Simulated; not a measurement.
Computed with an electronic-structure code, DFT PBE, scalar-relativistic, plane waves, PAW. Settings: cutoff 420 eV, Γ-centred meshes spaced at most about 0.3 Å⁻¹, and about 0.25 Å⁻¹ or finer for metals (2π included), Gaussian smearing. No spin polarisation.

These are static total energies at zero pressure.

Two forms of Al2BAs2 were relaxed alike.

1.

```
Al B As
1.0
     3.60431    0.00000    0.00000
    -1.80215    3.12142    0.00000
     0.00000    0.00000    7.76033
Al B As
2 1 2
Direct
  0.00000 0.00000 0.69470
  0.00000 0.00000 0.30530
  0.66667 0.33333 0.00000
  0.66667 0.33333 0.50000
  0.33333 0.66667 0.00000
```

2.

```
Al B As
1.0
     3.01207    0.00000    0.00000
    -1.50603    2.60853    0.00000
     0.00000    0.00000   10.98086
Al B As
2 1 2
Direct
  0.33333 0.66667 0.12433
  0.66667 0.33333 0.87567
  0.00000 0.00000 0.00000
  0.33333 0.66667 0.68202
  0.66667 0.33333 0.31798
```

Task: Which would you expect to be lower, and how large is the difference?

Result: Cell 2 is lower, by 148 meV/atom. Cell 1 has space group P-6m2 (No. 187), 17.5 Å³/atom and no gap on its mesh; cell 2 has space group P-3m1 (No. 164), 17.3 Å³/atom and no gap. Counting As or B atoms around Al (for each partner element, those within 1.25 times its shortest distance or 1.15 times the sum of covalent radii, where it is the nearest in units of that sum or under 1.3; a plus sign parts groups by distance over the sum of covalent radii), cell 1 has Al 3+3 and cell 2 has Al 6. Even the lower one lies +0.24 eV/atom against the reference forms of the elements (uncorrected), so neither is stable at this level. In cell 1, Al has 3 As at 2.57 Å, 1 Al at 3.02 Å, 3 As at 3.15 Å and 3 B at 3.15 Å; B is surrounded by 3 As at 2.08 Å; As on its first site has 6 Al at 2.57 Å; 1 more site not described. In cell 2, around Al lie 3 B at 2.21 Å and 3 As at 2.75 Å; B has 6 Al at 2.21 Å; As is surrounded by 3 Al at 2.75 Å and 6 As at 3.01 Å. Both come from invented guesses.

No dispersion correction is applied, so the spacing and binding between layers, chains or molecules are poorly described (P-6m2, P-3m1), and this can change margins and order among such cells. In P-6m2, P-3m1 an odd number of electrons in the primitive cell allows no gap without spin; a larger cell or a magnetic state could open one. Cells relaxed within their symmetry can be saddle points.
